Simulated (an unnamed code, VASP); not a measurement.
## Two plane-wave programs on Te2Mo

```
Mo Te
1.0
     3.54220    0.00000    0.00000
    -1.77110    3.06763    0.00000
     0.00000    0.00000   45.53437
Mo Te
2 4
Direct
  0.33333 0.66667 0.22917
  0.66667 0.33333 0.38577
  0.66667 0.33333 0.26856
  0.66667 0.33333 0.18978
  0.00000 0.00000 0.42513
  0.00000 0.00000 0.34635
```

Alike in both runs: task single point; functional PBEsol; k mesh 12 × 12 × 1; no spin polarisation.

|  | VASP | unnamed code |
| --- | --- | --- |
| version | VASP 6.6.1 | unnamed code |
| potentials or method | VASP PAW PBE potentials, release 64 (Mo_sv, Te) | plane waves, PAW |
| plane-wave cutoff (eV) | 520 | 420 |
| occupations | gaussian, width 0.01 eV | fixed |
| valence electrons in the cell | 52 | 92 |

VASP gave:

* gap on the k mesh at the Fermi level (eV): 0.99

Problem. Which values does the unnamed code return?

Solution. gap on the k mesh at the Fermi level (eV): 1.00.

The two sets of potentials don't hold the same shells in valence. The unnamed code warned: «xc_potential_rough_in_thin_density».

Caveats: spin-orbit coupling is left out, which moves the levels of the heavy elements. As with any semilocal functional, this PBEsol gap is likely too small.

How long it took:

|  | VASP | unnamed code |
| --- | --- | --- |
| wall time | not given | 72 s |
| run on | 1 core | 4 threads |
| processor | Intel Xeon Platinum 8488C (Sapphire Rapids) | Arm Neoverse V1 |
| launch command | `mpirun -np 1 vasp_std > vasp.out` | `dft run input.yaml --threads 4 --pin off --max-ram 5529MiB --backend cpu --events-out ev --progress --plain --runs-dir out` |

Each time is that of a single run on a shared host, so it is rough. A run may also have computed things that aren't shown. The unnamed code was a development build.
